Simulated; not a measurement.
The cell below belongs to a search over invented structures; it isn't taken from experiment.

Input and command of a plane-wave DFT calculation:

```yaml
crystal:
  lattice:
    - [4.5029706592, -4.8392012795, 0.0]
    - [4.5029706592, 4.8392012795, 0.0]
    - [0.0, 0.0, 3.3399792268]
  atoms:
    - { symbol: Co, position: [0.0, 0.0, 0.0], spin: 0.15 }
    - { symbol: Br, position: [0.8237838078, 0.1762161922, 0.5] }
    - { symbol: Br, position: [0.1762161922, 0.8237838078, 0.5] }
    - { symbol: Br, position: [0.2641379096, 0.2641379096, 0.0] }
    - { symbol: Br, position: [0.7358620904, 0.7358620904, 0.0] }
basis:
  ecutwfc: 420
kpoints:
  mp_grid: { grid: [6, 6, 10] }
hamiltonian:
  xc: pbe
scf:
  occupations: { method: gaussian, width: 0.1 }
output:
  forces: true
  stress: true
  eigenvalues: true
  populations: true
  write_density: true
  write_potential: true
  elf: true
  volumetric_format: npy
magnetization:
  spin_polarized: true
relax:
  adjacent_minimum: "off"
  f_tol: 0.01
  max_steps: 80
  cell: { stress_tol: 0.05 }
```

```bash
dft run input.yaml --threads 1 --pin off --max-ram 2560MiB --backend cpu --events-out ev --progress --plain --runs-dir out
```

Processor: Arm Neoverse V2, 1 thread, on a host shared with other jobs.

Q: Estimate time, memory and problem size.

A: About 14 min, peak memory 0.76 GiB. It solves 28 bands at 78 k points (after reduction by symmetry) with about 3107 plane waves (on the last cell), in 157 SCF iterations over 13 ionic steps.
